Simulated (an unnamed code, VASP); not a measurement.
# Cross-check of GeF2 between VASP and the unnamed code, part 2 of 3

Aim: how closely do two programs agree when they are given the same cell, functional and k mesh? The cell is generated by rule, not measured, and may not be a known phase. The cell is taken from a series of runs on this material, whose earlier steps may have relaxed, scaled, displaced or heated it; both programs get it as it stands.

VASP 6.6.1 and the unnamed code.

So far: The structure; VASP: zone-centre phonons, PBE.

### 2. VASP: zone-centre phonons, PBE (continued)

Level of this step: PBE; plane waves and PAW (Ge_d, F); invented cell (VASP).

OUTCAR, selected parts (step 2):

```text
ion  position               nearest neighbor table
   1  0.000  0.000  0.000-   3 2.25   4 2.25   5 2.30   6 2.30   5 2.30   6 2.30
   2  0.500  0.500  0.500-   5 2.25   6 2.25   3 2.30   4 2.30   3 2.30   4 2.30
   3  0.303  0.303  0.000-   1 2.25   2 2.30   2 2.30
   4  0.697  0.697  0.000-   1 2.25   2 2.30   2 2.30
   5  0.803  0.197  0.500-   2 2.25   1 2.30   1 2.30
   6  0.197  0.803  0.500-   2 2.25   1 2.30   1 2.30

  LATTYP: Found a simple tetragonal cell.
 ALAT       =     5.2390464767
 C/A-ratio  =     0.6773843197

 Subroutine GETGRP returns: Found 16 space group operations
 (whereof  8 operations were pure point group operations)

The static configuration has the point symmetry D_2h.
 The point group associated with its full space group is D_4h.

 Found     30 irreducible k-points:

   k-points           NKPTS =     30   k-points in BZ     NKDIM =     30   number of bands    NBANDS=     34

   dimension x,y,z NGX =    42 NGY =   42 NGZ =   28
   dimension x,y,z NGXF=    84 NGYF=   84 NGZF=   56

   ENCUT  =  600.0 eV  44.10 Ry    6.64 a.u.  10.46 10.46  7.09*2*pi/ulx,y,z

   NELECT =      56.0000    total number of electrons

 k-points in reciprocal lattice and weights: Automatic mesh
   0.00000000  0.00000000  0.00000000       0.008
   0.25000000  0.00000000  0.00000000       0.031
   0.50000000  0.00000000  0.00000000       0.016
   0.25000000  0.25000000  0.00000000       0.031
   0.50000000  0.25000000  0.00000000       0.031
   0.50000000  0.50000000  0.00000000       0.008
   0.00000000  0.00000000  0.12500000       0.016
   0.25000000  0.00000000  0.12500000       0.062
   0.50000000  0.00000000  0.12500000       0.031
[...]
0.50000000  0.25000000  0.50000000       0.031
   0.50000000  0.50000000  0.50000000       0.008

 average (electrostatic) potential at core
       1 -77.8519       2 -77.8519       3 -77.8510       4 -77.8510       5 -77.8510
       6 -77.8510

  Total       -0.1313080     -0.1313080     -0.0989775     -0.0000000      0.0000000      0.0000000
  in kB       -2.1597810     -2.1597810     -1.6280028     -0.0000000      0.0000000      0.0000000
  external PRESSURE =      -1.9825216 kB  Pullay stress =       0.0000000 kB

  energy-cutoff  :      600.00
  volume of cell :       97.41
      direct lattice vectors                 reciprocal lattice vectors
     5.239046477  0.000000000  0.000000000     0.190874428  0.000000000  0.000000000
[...]
2.61952      2.61952      1.77442         0.000000      0.000000     -0.000000
      1.58757      1.58757      0.00000        -0.000711     -0.000711      0.000000
      3.65147      3.65147      0.00000         0.000711      0.000711     -0.000000
      4.20710      1.03195      1.77442        -0.000711      0.000711     -0.000000
      1.03195      4.20710      1.77442         0.000711     -0.000711      0.000000
 -----------------------------------------------------------------------------------
    total drift:                                0.000000     -0.000000     -0.000000

 Eigenvectors and eigenvalues of the dynamical matrix
 ----------------------------------------------------

   1 f  =   10.886227 THz    68.400181 2PiTHz  363.125446 cm-1    45.021797 meV
             X         Y         Z           dx          dy          dz
      0.000000  0.000000  0.000000     0.000000   -0.000000   -0.000000
      2.619523  2.619523  1.774424    -0.000000   -0.000000    0.000000
      1.587574  1.587574  0.000000    -0.353553   -0.353553   -0.000000
      3.651473  3.651473  0.000000     0.353553    0.353553   -0.000000
      4.207097  1.031949  1.774424     0.353553   -0.353553   -0.000000
      1.031949  4.207097  1.774424    -0.353553    0.353553    0.000000

   2 f  =    7.431445 THz    46.693148 2PiTHz  247.886334 cm-1    30.733975 meV
             X         Y         Z           dx          dy          dz
      0.000000  0.000000  0.000000     0.000000    0.000000    0.000000
      2.619523  2.619523  1.774424    -0.000000   -0.000000    0.000000
      1.587574  1.587574  0.000000    -0.353553   -0.353553    0.000000
      3.651473  3.651473  0.000000     0.353553    0.353553   -0.000000
      4.207097  1.031949  1.774424    -0.353553    0.353553    0.000000
      1.031949  4.207097  1.774424     0.353553   -0.353553   -0.000000

   3 f  =    6.093971 THz    38.289548 2PiTHz  203.272988 cm-1    25.202627 meV
             X         Y         Z           dx          dy          dz
      0.000000  0.000000  0.000000     0.170821    0.654804    0.000000
      2.619523  2.619523  1.774424    -0.197042   -0.662129   -0.000000
      1.587574  1.587574  0.000000     0.047174    0.125559    0.000000
      3.651473  3.651473  0.000000     0.047174    0.125559   -0.000000
      4.207097  1.031949  1.774424    -0.020924   -0.118227    0.000000
      1.031949  4.207097  1.774424    -0.020924   -0.118227   -0.000000

   4 f  =    6.093971 THz    38.289548 2PiTHz  203.272988 cm-1    25.202627 meV
             X         Y         Z           dx          dy          dz
      0.000000  0.000000  0.000000     0.662129   -0.197042    0.000000
      2.619523  2.619523  1.774424    -0.654804    0.170821   -0.000000
      1.587574  1.587574  0.000000     0.118227   -0.020924    0.000000
      3.651473  3.651473  0.000000     0.118227   -0.020924   -0.000000
      4.207097  1.031949  1.774424    -0.125559    0.047174   -0.000000
      1.031949  4.207097  1.774424    -0.125559    0.047174   -0.000000

   5 f  =    5.401061 THz    33.935869 2PiTHz  180.160012 cm-1    22.336985 meV
             X         Y         Z           dx          dy          dz
      0.000000  0.000000  0.000000     0.000000    0.000000    0.000000
      2.619523  2.619523  1.774424    -0.000000    0.000000    0.000000
      1.587574  1.587574  0.000000     0.000000    0.000000   -0.707107
      3.651473  3.651473  0.000000     0.000000    0.000000    0.707107
      4.207097  1.031949  1.774424    -0.000000    0.000000    0.000000
      1.031949  4.207097  1.774424    -0.000000   -0.000000   -0.000000

   6 f  =    5.401061 THz    33.935869 2PiTHz  180.160012 cm-1    22.336985 meV
             X         Y         Z           dx          dy          dz
      0.000000  0.000000  0.000000    -0.000000   -0.000000   -0.000000
      2.619523  2.619523  1.774424     0.000000    0.000000    0.000000
      1.587574  1.587574  0.000000     0.000000   -0.000000    0.000000
      3.651473  3.651473  0.000000     0.000000   -0.000000   -0.000000
      4.207097  1.031949  1.774424     0.000000   -0.000000    0.707107
      1.031949  4.207097  1.774424    -0.000000   -0.000000   -0.707107

   7 f  =    5.215018 THz    32.766924 2PiTHz  173.954272 cm-1    21.567571 meV
             X         Y         Z           dx          dy          dz
      0.000000  0.000000  0.000000    -0.000000   -0.000000    0.000000
      2.619523  2.619523  1.774424    -0.000000    0.000000    0.000000
      1.587574  1.587574  0.000000     0.353553   -0.353553   -0.000000
      3.651473  3.651473  0.000000    -0.353553    0.353553    0.000000
      4.207097  1.031949  1.774424    -0.353553   -0.353553    0.000000
      1.031949  4.207097  1.774424     0.353553    0.353553   -0.000000

   8 f  =    3.615182 THz    22.714858 2PiTHz  120.589488 cm-1    14.951184 meV
             X         Y         Z           dx          dy          dz
      0.000000  0.000000  0.000000    -0.092666   -0.282442   -0.000000
      2.619523  2.619523  1.774424    -0.223640   -0.348140    0.000000
      1.587574  1.587574  0.000000    -0.071622    0.196260    0.000000
      3.651473  3.651473  0.000000    -0.071622    0.196260    0.000000
      4.207097  1.031949  1.774424     0.382868    0.424236   -0.000000
      1.031949  4.207097  1.774424     0.382868    0.424236   -0.000000

   9 f  =    3.615182 THz    22.714858 2PiTHz  120.589488 cm-1    14.951184 meV
             X         Y         Z           dx          dy          dz
      0.000000  0.000000  0.000000     0.348140   -0.223640    0.000000
      2.619523  2.619523  1.774424     0.282442   -0.092666    0.000000
      1.587574  1.587574  0.000000    -0.424236    0.382868    0.000000
      3.651473  3.651473  0.000000    -0.424236    0.382868   -0.000000
      4.207097  1.031949  1.774424    -0.196260   -0.071622    0.000000
      1.031949  4.207097  1.774424    -0.196260   -0.071622    0.000000

  10 f  =    2.764667 THz    17.370916 2PiTHz   92.219367 cm-1    11.433739 meV
             X         Y         Z           dx          dy          dz
      0.000000  0.000000  0.000000    -0.000000   -0.000000    0.588386
      2.619523  2.619523  1.774424    -0.000000   -0.000000   -0.588386
      1.587574  1.587574  0.000000     0.000000   -0.000000   -0.277310
      3.651473  3.651473  0.000000    -0.000000    0.000000   -0.277310
      4.207097  1.031949  1.774424     0.000000    0.000000    0.277310
      1.031949  4.207097  1.774424     0.000000    0.000000    0.277310

  11 f  =    1.698313 THz    10.670818 2PiTHz   56.649638 cm-1     7.023657 meV
             X         Y         Z           dx          dy          dz
      0.000000  0.000000  0.000000     0.000000    0.000000    0.000000
      2.619523  2.619523  1.774424     0.000000   -0.000000    0.000000
      1.587574  1.587574  0.000000    -0.353553    0.353553   -0.000000
      3.651473  3.651473  0.000000     0.353553   -0.353553    0.000000
      4.207097  1.031949  1.774424    -0.353553   -0.353553    0.000000
      1.031949  4.207097  1.774424     0.353553    0.353553    0.000000

  12 f  =    0.048028 THz     0.301769 2PiTHz    1.602043 cm-1     0.198628 meV
             X         Y         Z           dx          dy          dz
      0.000000  0.000000  0.000000    -0.000000    0.000000    0.579224
      2.619523  2.619523  1.774424    -0.000000    0.000000    0.579224
      1.587574  1.587574  0.000000    -0.000000    0.000000    0.286793
      3.651473  3.651473  0.000000    -0.000000    0.000000    0.286793
      4.207097  1.031949  1.774424    -0.000000    0.000000    0.286793
      1.031949  4.207097  1.774424    -0.000000    0.000000    0.286793

  13 f/i=    0.008710 THz     0.054726 2PiTHz    0.290533 cm-1     0.036021 meV
             X         Y         Z           dx          dy          dz
      0.000000  0.000000  0.000000     0.505370   -0.272869    0.000000
      2.619523  2.619523  1.774424     0.505091   -0.272353    0.000000
      1.587574  1.587574  0.000000     0.256789   -0.138411    0.000000
      3.651473  3.651473  0.000000     0.256789   -0.138411    0.000000
      4.207097  1.031949  1.774424     0.257012   -0.138824    0.000000
      1.031949  4.207097  1.774424     0.257012   -0.138824    0.000000
    [... 43 further lines ...]
      4.207097  1.031949  1.774424     0.000000   -0.000000    0.416052
      1.031949  4.207097  1.774424     0.000000   -0.000000    0.416052

 ELASTIC MODULI CONTR FROM IONIC RELAXATION (kBar)
 Direction    XX          YY          ZZ          XY          YZ          ZX
 --------------------------------------------------------------------------------
 XX          -0.2314      0.1785     -1.5969      0.0000      0.0000     -0.0000
 YY           0.1785     -0.2314     -1.5969     -0.0000     -0.0000      0.0000
 ZZ          -1.5969     -1.5969    -96.4003      0.0000      0.0000      0.0000
 XY          -0.0000     -0.0000     -0.0000     -0.0189     -0.0000     -0.0000
 YZ           0.0000     -0.0000      0.0000     -0.0000    -79.2787      0.0000
 ZX          -0.0000      0.0000      0.0000     -0.0000      0.0000    -36.7986
 --------------------------------------------------------------------------------
```

[end of part 2 of 3]

[Lines on the potential files, build, host, timing and source positions are cut from VASP's logs without a mark.]

[Logs are printed without paths, hosts, clocks, repeated set-up lines and the standing remarks that a program may print on its own settings, such as how far it seeks lower states.]

[Hosts, paths, dates, database ids (printed as entryN), source tags and the programs' standing remarks are cut or masked in the printed files.]

[VASP runs that did not converge can be left out without a line of their own.]
